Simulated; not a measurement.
**ZrP (P6_3/mmc, relaxed from a wurtzite start): other levels of theory at one geometry**

One table from this session's results is given with a row withheld; the runs are named, their logs left out.

Program: an electronic-structure code. Level of theory: DFT at several levels, plane waves, PAW. These are calculated values, not measurements.

2 further runs of the same task are left out: 2 that didn't finish. Runs told in other sessions of the task aren't counted.

### The system as given

Symmetry: P6_3/mmc, No. 194, hexagonal system. The conventional cell has a = 4.468 Å, b = 4.468 Å, c = 5.206 Å, α = 90.00°, β = 90.00°, γ = 120.00°. Zr (site symmetry -6m2) has 5 P at 2.58 to 2.60 Å in its first shell of neighbours. P (site symmetry -6m2) is surrounded by 5 Zr at 2.58 to 2.60 Å.

Structure file:

```cif
data_structure
_symmetry_space_group_name_H-M 'P6_3/mmc'
_symmetry_Int_Tables_number 194
_cell_length_a 4.4683
_cell_length_b 4.4683
_cell_length_c 5.2061
_cell_angle_alpha 90.000
_cell_angle_beta 90.000
_cell_angle_gamma 120.000
_cell_volume 90.02
loop_
_atom_site_label
_atom_site_type_symbol
_atom_site_symmetry_multiplicity
_atom_site_Wyckoff_symbol
_atom_site_fract_x
_atom_site_fract_y
_atom_site_fract_z
_atom_site_occupancy
Zr1 Zr 2 c 0.66667 0.33333 0.75000 1
P1 P 2 d 0.66667 0.33333 0.25000 1
```

An earlier run at PBE left this cell at 22.504 Å³/atom and 0.00 GPa (10×10×8 mesh), metallic.

Levels to run: PBE+SOC; r²SCAN; PBEsol; LDA; HSE06. Hardware: 2 threads of Arm Neoverse V2, shared host.

The first run:

input.yaml

```yaml
crystal:
  lattice:
    - [4.4682532958, 0.0, 0.0]
    - [-2.2341266479, 3.8696208647, 0.0]
    - [0.0, 0.0, 5.206106784]
  atoms:
    - { symbol: Zr, position: [0.6666666667, 0.3333333333, 0.0626] }
    - { symbol: Zr, position: [0.3333333333, 0.6666666667, 0.5626] }
    - { symbol: P, position: [0.6666666667, 0.3333333333, 0.5626] }
    - { symbol: P, position: [0.3333333333, 0.6666666667, 0.0626] }
basis:
  ecutwfc: 420
  ecutrho_ratio: 4
kpoints:
  mp_grid: { grid: [10, 10, 8] }
hamiltonian:
  xc: pbe
scf:
  occupations: { method: gaussian, width: 0.05 }
output:
  forces: true
  stress: true
  eigenvalues: true
  populations: true
  dos: { projected: true, de: 0.02 }
  write_density: true
  write_potential: true
  elf: true
  volumetric_format: npy
magnetization:
  noncollinear: true
  spin_orbit: true
```

Started as:

```
> dft run input.yaml --threads 2 --pin off --max-ram 2662MiB --backend cpu --events-out ev --progress --plain --runs-dir out
```

Steps of the session up to this table: PBE+SOC; r²SCAN; PBEsol; LDA; HSE06.

One of the session's tables, all rows but one given; the rest of the session is left out.

```
  level  pressure (GPa)
    PBE             0.0
    LDA            -5.2
 PBEsol            -3.2
PBE+SOC             0.0
 r²SCAN               ?
  HSE06            -1.3
```

Estimate the missing values for r²SCAN.

The run gave: pressure (GPa): -0.2. In the column «pressure (GPa)» it lies between HSE06 (-1.3) and PBE (0.0).

The pressure runs from -5.2 GPa (LDA) to 0.0 GPa (PBE); a negative pressure means that level wants a smaller cell, a positive one a larger cell. Total energies of different levels have different zeros and can't be compared.

Caveats from the session: Warnings in the runs' records: filled band counts differ across k points, stress exchange threshold loose, stress scf threshold loose.

Wall-clock times with 4 atoms in the input: LDA single point, 4.4 s; PBEsol single point, 4.5 s; r2SCAN single point, 12 s; PBE single point, 35 s; PBE single point with spin-orbit coupling, 45 s; HSE06 single point, 49 s. They ran on 2 threads of Arm Neoverse V2. The times give a sense of scale, and aren't a controlled comparison. The machines were shared with other jobs. The program was a development build.
